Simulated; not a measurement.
Input and output of a relaxation of cell and atoms on LaYN2 as one 4-atom ordering (P4/mmm) on the rocksalt lattice (a PAW code, r2SCAN). The starting cell comes from a relaxation with PBE.

```yaml
crystal:
  lattice:
    - [3.6248303016, 0.0, 0.0]
    - [0.0, 3.6248303016, 0.0]
    - [0.0, 0.0, 5.1201439153]
  atoms:
    - { symbol: "Y", position: [0.0, 0.0, 0.0] }
    - { symbol: "N", position: [0.0, 0.0, 0.5] }
    - { symbol: La, position: [0.5, 0.5, 0.5] }
    - { symbol: "N", position: [0.5, 0.5, 0.0] }
kpoints:
  mp_grid: { grid: [6, 6, 4] }
hamiltonian:
  xc: r2scan
scf:
  occupations: { method: fermi_dirac, width: 0.02 }
relax:
  f_tol: 0.005
  cell: {}
```

The output follows, shortened, with numbered blanks.
```
Pseudopotential: Y, paw, valence charge 11, recommended cutoff 500 eV (meta_gga)
Pseudopotential: N, paw, valence charge 5, recommended cutoff 500 eV (meta_gga)
Pseudopotential: La, paw, valence charge 11, recommended cutoff 500 eV (meta_gga)
Functional definition: r2SCAN
Crystal: 4 atoms, lattice volume = 67.276 Å³
Basis set: ecut = 500 eV, 1715 PW (Γ)
Bands: 20, of which v1, the nominal top of the filled ones, is band 16 counted from 1 (15 counted from 0)
Symmetry: 16 space group operations
Space group: P4/mmm (ITA 123)
[1]
preconditioner: auto → none  [σ=0.020 eV  ℏωp=24.0 eV]
relax step 1: F+E_penalty+E_count = -10900.61779427 eV  P = -0.448 GPa  Ω = 67.276 Å³
--- Relaxed structure (3 steps of the walk, 2 accepted, 1 SCFs on fresh bases) ---
[2]
```

Problem. Fill in the blanks. They hold the relaxed structure, the count of irreducible k points.

Solution.
```
[1]
k-points: 30 of 144
[2]
  F+E_penalty+E_count = -10900.61812524 eV
  cell:  # Å, volume = 67.0547 Å³
    - [3.620333, 0.000000, 0.000000]
    - [0.000000, 3.620333, 0.000000]
    - [0.000000, 0.000000, 5.116020]
  atoms:
    - { symbol: Y, position: [0.000000, 0.000000, 0.000000] }
    - { symbol: N, position: [0.000000, 0.000000, 0.500000] }
    - { symbol: La, position: [0.500000, 0.500000, 0.500000] }
    - { symbol: N, position: [0.500000, 0.500000, 0.000000] }
```
The trailing digits, and the zero of the energies, depend on the potentials and thresholds.

The walk took 3 steps and changed the volume by -0.3 %. The last SCF, on a fresh basis, lies 0.1 meV an atom below the first. At the end: space group P4/mmm (No. 123), tetragonal; a = 3.620 Å, c = 5.116 Å in the conventional setting, 16.76 Å³ an atom. Around Y lie 6 N at 2.56 Å; around N lie 2 Y at 2.56 Å and 4 La at 2.56 Å; around La lie 6 N at 2.56 Å; around N lie 2 La at 2.56 Å and 4 Y at 2.56 Å.

Command: `dft run input.yaml --threads 2 --pin off --max-ram 2211MiB --backend cpu --events-out ev --progress --plain --runs-dir out`.

Problem. It took 15 s on 2 threads of Arm Neoverse V1, with other jobs on the host. What peak of host memory did it reach?

Solution. About 0.52 GiB.

The structure was generated, not taken from experiment, and needn't be the ground state; spin polarisation is off.
